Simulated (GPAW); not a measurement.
# ReSe2 (P-3m1) in GPAW: single point with PBEsol

Aim: the single point of ReSe2 with PBEsol.

Everything below comes from runs of GPAW 26.7.0. Logs are shortened: lines on timing, memory, paths and dates and some standing lists are left out, and cuts for length are marked. The log counts tension as positive stress, the text compression.

## Step 1: The crystal as given

It takes space group P-3m1 (No. 164, trigonal). The conventional cell has a = 3.721 Å, b = 3.721 Å, c = 6.002 Å, α = 90.00°, β = 90.00°, γ = 120.00°. Around Re (site symmetry -3m) lie 6 Se at 2.63 Å. Around Se (site symmetry 3m) lie 3 Re at 2.63 Å.

The cell comes from a database or a generator and needn't be the stable form of this composition.

## Step 2: Single point, PBEsol, collinear spin, ferromagnetic start

Contents of run.py:

```python
from ase.dft.bandgap import bandgap
from ase.io import read, write
from ase.units import Bohr, GPa
from gpaw import GPAW, PW, setup_paths
from gpaw.elf import elf_from_dft_calculation

setup_paths.insert(0, '.')

atoms = read('POSCAR')
atoms.set_initial_magnetic_moments([1.0, 0.0, 0.0])

calc = GPAW(mode=PW(600),
            xc='PBEsol',
            kpts={'size': (6, 6, 3), 'gamma': True},
            occupations={'name': 'methfessel-paxton', 'order': 0, 'width': 0.05},
            nbands=25,
            convergence={'density': 1e-05, 'energy': 1e-05},
            maxiter=150,
            txt='gpaw.txt')
atoms.calc = calc
energy = atoms.get_potential_energy()
forces = atoms.get_forces()
stress = atoms.get_stress()
calc.write('gs.gpw')
write('result.traj', atoms)
print(f'Energy: {energy:.6f} eV')
print('Forces (eV/A):')
print(forces.round(4))
print('Stress (GPa):', (stress / GPa).round(3))
print('Moments:', calc.get_magnetic_moments().round(3))
print('Fermi level:', round(calc.get_fermi_level(), 4), 'eV')
print(f'Gap: {bandgap(calc)[0]:.4f} eV, direct: {bandgap(calc, direct=True)[0]:.4f} eV')

# fields on the real-space grid
write('density.cube', atoms, data=calc.get_pseudo_density() * Bohr**3)
write('potential.cube', atoms, data=calc.get_electrostatic_potential())
write('spin.cube', atoms, data=(calc.get_pseudo_density(spin=0) - calc.get_pseudo_density(spin=1)) * Bohr**3)
write('elf.cube', atoms, data=elf_from_dft_calculation(calc).data)
```

Contents of POSCAR:

```
ReSe2
1.0
    3.7207604221      0.0000000000      0.0000000000
   -1.8603802111      3.2222730469      0.0000000000
    0.0000000000      0.0000000000      6.0023587900
Re Se
1 2
Direct
    0.0000000000      0.0000000000      0.0000000000
    0.3333333333      0.6666666667      0.2520000000
    0.6666666667      0.3333333333      0.7480000000
```

Potentials or basis: PAW data sets generated in the run's folder for this functional, pw.

Command:

```
$ gpaw-setup -f PBEsol Re Se
$ OMP_NUM_THREADS=1 python run.py
```

gpaw.txt:

```text
__  _  _
 | _ |_)|_||  |
 |__||  | ||/\| - 26.7.0

Input parameters:
  mode=PW(ecut=600.0),
  convergence={'density': 1e-05, 'energy': 1e-05},
  kpts=MonkhorstPack(size=(6, 6, 3), gamma=True),
  maxiter=150,
  nbands=25,
  occupations=Occupations(name='methfessel-paxton', order=0, width=0.05),
  xc=XC(name='PBEsol')

Diagonalizing LCAO Hamiltonian
Converting LCAO to pw mode

            Se

        Se

       Re

Atoms  # Å, Bohr magnetons
|   | symbol |         x |        y |        z |    initial magnetic moments |
|---|--------|-----------|----------|----------|-----------------------------|
| 0 |     Re |  0.000000 | 0.000000 | 0.000000 | ( 0.0000,  0.0000,  1.0000) |
| 1 |     Se | -0.000000 | 2.148182 | 1.512594 | ( 0.0000,  0.0000,  0.0000) |
| 2 |     Se |  1.860380 | 1.074091 | 4.489764 | ( 0.0000,  0.0000,  0.0000) |

Unit cell  # Å
| periodic |         x |        y |        z |  lengths |     angles |
|----------|-----------|----------|----------|----------|------------|
|      yes |  3.720760 | 0.000000 | 0.000000 | 3.720760 |  90.000000 |
|      yes | -1.860380 | 3.222273 | 0.000000 | 3.720760 |  90.000000 |
|      yes |  0.000000 | 0.000000 | 6.002359 | 6.002359 | 120.000000 |

Number of symmetries: 12
Symmetry operations  # r_c * U_cc + t_c -> r_c
|    | kind |            matrix            |
|----|------|------------------------------|
|  0 |  σ   |  1, 1, 0,  0,-1, 0,  0, 0, 1 |
|  1 |  S6  |  1, 1, 0, -1, 0, 0,  0, 0,-1 |
|  2 |  E   |  1, 0, 0,  0, 1, 0,  0, 0, 1 |
|  3 |  C2  |  1, 0, 0, -1,-1, 0,  0, 0,-1 |
|  4 |  C2  |  0, 1, 0,  1, 0, 0,  0, 0,-1 |
|  5 |  C3  |  0, 1, 0, -1,-1, 0,  0, 0, 1 |
|  6 |  S6  |  0,-1, 0,  1, 1, 0,  0, 0,-1 |
|  7 |  σ   |  0,-1, 0, -1, 0, 0,  0, 0, 1 |
|  8 |  σ   | -1, 0, 0,  1, 1, 0,  0, 0, 1 |
|  9 |  i   | -1, 0, 0,  0,-1, 0,  0, 0,-1 |
| 10 |  C3  | -1,-1, 0,  1, 0, 0,  0, 0, 1 |
| 11 |  C2  | -1,-1, 0,  0, 1, 0,  0, 0,-1 |

BZ-sampling:
  Number of BZ points: 108
  Number of IBZ points: 17

  Monkhorst-Pack size: [6, 6, 3]
  Monkhorst-Pack shift: [0.08333333333333333, 0.08333333333333333, 0.0]

K-points  # in reciprocal-cell coordinates
|     |                                coordinates |     weight |
|-----|--------------------------------------------|------------|
|   0 | (  0.00000000,   0.00000000,   0.00000000) | 0.00925926 |
|   1 | (  0.00000000,   0.00000000,   0.33333333) | 0.01851852 |
|   2 | (  0.16666667,   0.00000000,  -0.33333333) | 0.05555556 |
|   3 | (  0.16666667,   0.00000000,   0.00000000) | 0.05555556 |
|   4 | (  0.16666667,   0.00000000,   0.33333333) | 0.05555556 |
|   5 | (  0.33333333,  -0.16666667,   0.00000000) | 0.05555556 |
|   6 | (  0.33333333,  -0.16666667,   0.33333333) | 0.11111111 |
|   7 | (  0.33333333,   0.00000000,  -0.33333333) | 0.05555556 |
|   8 | (  0.33333333,   0.00000000,   0.00000000) | 0.05555556 |
|   9 | (  0.33333333,   0.00000000,   0.33333333) | 0.05555556 |
| ... |                                            |            |
|  16 | (  0.50000000,   0.50000000,   0.33333333) | 0.05555556 |

Plane wave coefficients: 2436
Cutoff: 600.0 eV

Spin-components: 2 (collinear spins)
Bands:           25
Projectors:      16
Spin-degeneracy: 1
Datatype:        complex128

Parallelization:
  kpt:    1
  domain: 1
  band:   1

Density:
  Valence electrons: 25.0
  Components: 2
  Grid points: [24 24 35]
  Charge: 0.0  # |e|

Potential:
  Grid points: [24 24 35]

species:
  Re:
    name:    Rhenium
    Z:       75.0
    valence: 13
    core:    62
    charge:  0.0  # [|e|]
    compensation charges:
      type: gauss
      rc: 0.42  # [Å]
      lmax: 2
    cutoffs:
      filter: 2.40  # [Å]
      core: 2.76  # [Å]
    projectors
    | kind |    occ | energy [eV] | rcut [Å] |
    |------|--------|-------------|----------|
    |   6s |  2.000 |      -5.962 |    1.376 |
    |   5p |  6.000 |     -47.066 |    1.376 |
    |   6p |  0.000 |      -1.293 |    1.376 |
    |   5d |  5.000 |      -5.415 |    1.307 |
    |    s |        |      21.250 |    1.376 |
    |    d |        |      21.797 |    1.307 |

    Using partial waves for Re as LCAO basis

  Se:
    name:    Selenium
    Z:       34.0
    valence: 6
    core:    28
    charge:  0.0  # [|e|]
    compensation charges:
      type: gauss
      rc: 0.27  # [Å]
      lmax: 2
    cutoffs:
      filter: 1.77  # [Å]
      core: 2.67  # [Å]
    projectors
    | kind |    occ | energy [eV] | rcut [Å] |
    |------|--------|-------------|----------|
    |   4s |  2.000 |     -17.281 |    0.847 |
    |   4p |  4.000 |      -6.511 |    1.005 |
    |    s |        |       9.930 |    0.847 |
    |    p |        |      20.700 |    1.005 |
    |    d |        |       0.000 |    0.847 |

    Using partial waves for Se as LCAO basis

Reference energy: -585672.676113  # eV

eigensolver:
  PPCG
  Converge bands: occupied
  niter=2

density mixing:
  MSR1-Mixer
  Pratt-step length: 0.05
  Maximum mixing coefficient: 0.75
  Old densities: 10
  SVD Regularization: 0.005
  Good broyden scale: 1.0
  Trust region scale: 1.0
  Backstep threshold: 4.0
  History deletion threshold: 6.0
  Fourier metric: weight=20.0, sigma=0.015

occupation numbers:
  Methfessel-Paxton:
    width: 0.0500  # eV
    order: 0

poisson solver:
  ecut: 4800.0  # eV

xc functional:
  name: PBEsol with 2 nearest neighbor stencil

convergence criteria:
- Maximum integral of absolute [dens]ity change: 1e-05 electrons / valence electron
- Maximum [total energy] change in last 3 cyles: 1e-05 eV / valence electron
- Maximum integral of absolute [eigenst]ate change: 4e-08 eV^2 / valence electron
maximum number of iterations: 150

SCF iterations
|iter     | |      energy | eigst |  dens |  magmom |
|---------|-|-------------|-------|-------|---------|
|iter:   1| |  -19.698509 | +0.03 |       |  +1.0005|
|iter:   2| |  -19.689202 | -2.30 | -1.20 |  +0.9967|
|iter:   3| |  -19.693587 | -2.41 | -1.23 |  +0.9523|
|iter:   4| |  -19.682909 | -2.40 | -1.47 |  +0.9406|
|iter:   5| |  -19.644817 | -3.15 | -1.57 |  +0.9336|
|iter:   6| |  -19.645616 | -4.00 | -2.07 |  +0.9272|
|iter:   7| |  -19.645856 | -4.88 | -2.62 |  +0.9274|
|iter:   8| |  -19.645914 | -5.53 | -3.04 |  +0.9290|
|iter:   9| |  -19.645915c| -6.26 | -3.49 |  +0.9304|
|iter:  10| |  -19.645916c| -7.40c| -4.04 |  +0.9308|
|iter:  11| |  -19.645916c| -7.60c| -4.62 |  +0.9309|
|iter:  12| |  -19.645916c| -8.01c| -4.98 |  +0.9309|
|iter:  13| |  -19.645916c| -8.40c| -5.69c|  +0.9309|

Converged in 13 steps
Energy contributions relative to reference atoms: (reference = -585672.676113)

Energy contributions:
  Kinetic:         -10.605378
  Coulomb:           5.880627
  Zero:              0.000363
  External:          0.000000
  Xc:              -14.918714
  Entropy:          -0.005628
  Spinorbit:         0.000000
  ----------------------------
  Free energy:     -19.648730
  Extrapolated:    -19.645916

dipole moment: (-6.355170, -11.007478, -20.504418)  # |e|*Ang

Total magnetic moment: (0.000000, 0.000000, 0.930879)

Local magnetic moments
|        x |        y |         z |
|----------|----------|-----------|
| 0.000000 | 0.000000 |  0.863159 |  # Re   0
| 0.000000 | 0.000000 | -0.015065 |  # Se   1
| 0.000000 | 0.000000 | -0.015065 |  # Se   2

Fermi level: 6.101
Eigenvalues  # (at kpt = [0.000, 0.000, 0.000])
| band index |      eig [eV] | occ [0-1] |      eig [eV] | occ [0-1] |
|------------|---------------|-----------|---------------|-----------|
|          0 |       -36.347 |     1.000 |       -35.736 |     1.000 |
|        ... |               |           |               |           |
|          6 |         2.137 |     1.000 |         2.437 |     1.000 |
|          7 |         2.137 |     1.000 |         2.437 |     1.000 |
|          8 |         4.830 |     1.000 |         5.459 |     1.000 |
|          9 |         4.831 |     1.000 |         5.460 |     1.000 |
|         10 |         5.533 |     1.000 |         5.727 |     1.000 |
|         11 |         5.725 |     1.000 |         5.727 |     1.000 |
[... 8 lines left out ...]
|         20 |        17.781 |     0.000 |        17.831 |     0.000 |
|         21 |        17.899 |     0.000 |        17.983 |     0.000 |
|        ... |               |           |               |           |
|         24 |        18.867 |     0.000 |        18.957 |     0.000 |

No gap
No difference between direct/indirect transitions

Forces  # eV/Ang
|        x |        y |        z |
|----------|----------|----------|
|  0.00000 |  0.00000 |  0.00000 |  # Re   0
|  0.00000 | -0.00000 | -1.34051 |  # Se   1
| -0.00000 |  0.00000 |  1.34051 |  # Se   2

Stress tensor  # eV/Ang^3
|        x |        y |        z |
|----------|----------|----------|
| 0.095470 | 0.000000 | 0.000000 |
| 0.000000 | 0.095470 | 0.000000 |
| 0.000000 | 0.000000 | 0.067176 |

# Writing to gs.gpw (mode='')
```

stdout:

```text
Energy: -19.645916 eV
Forces (eV/A):
[[ 0.      0.      0.    ]
 [ 0.     -0.     -1.3405]
 [-0.      0.      1.3405]]
Stress (GPa): [15.296 15.296 10.763  0.     0.     0.   ]
Moments: [ 0.863 -0.015 -0.015]
Fermi level: 6.1009 eV
Gap: 0.0000 eV, direct: 0.0000 eV
```

Wall time 47 s (1 thread of Arm Neoverse V2, shared host); peak memory 0.21 GiB.

What came out:

| Property | Result |
| --- | --- |
| Free energy | -19.6487 eV |
| Pressure | -13.8 GPa |
| Largest force | 1.341 eV/Å |
| Band gap on the k mesh | none (metal or under the smearing width) |
| Net moment | 0.93 μB per cell |
| Site moments | Re +0.86; Se -0.02 μB |

Forces on the atoms (eV/Å):
```
Re   0.000  0.000  0.000
Se   0.000  0.000 -1.341
Se   0.000  0.000  1.341
```

Stress tensor (GPa, compression positive):
```
-15.30   0.00   0.00
  0.00 -15.30   0.00
  0.00   0.00 -10.76
```

Caveat: this functional lacks dispersion, which binds the layers, so the pressure and a relaxed spacing across them are unreliable; forces of over 1 eV/Å show positions far from the minimum, so gaps and moduli don't describe the material at rest. Spin-orbit coupling is left out, which matters for the levels of Re.
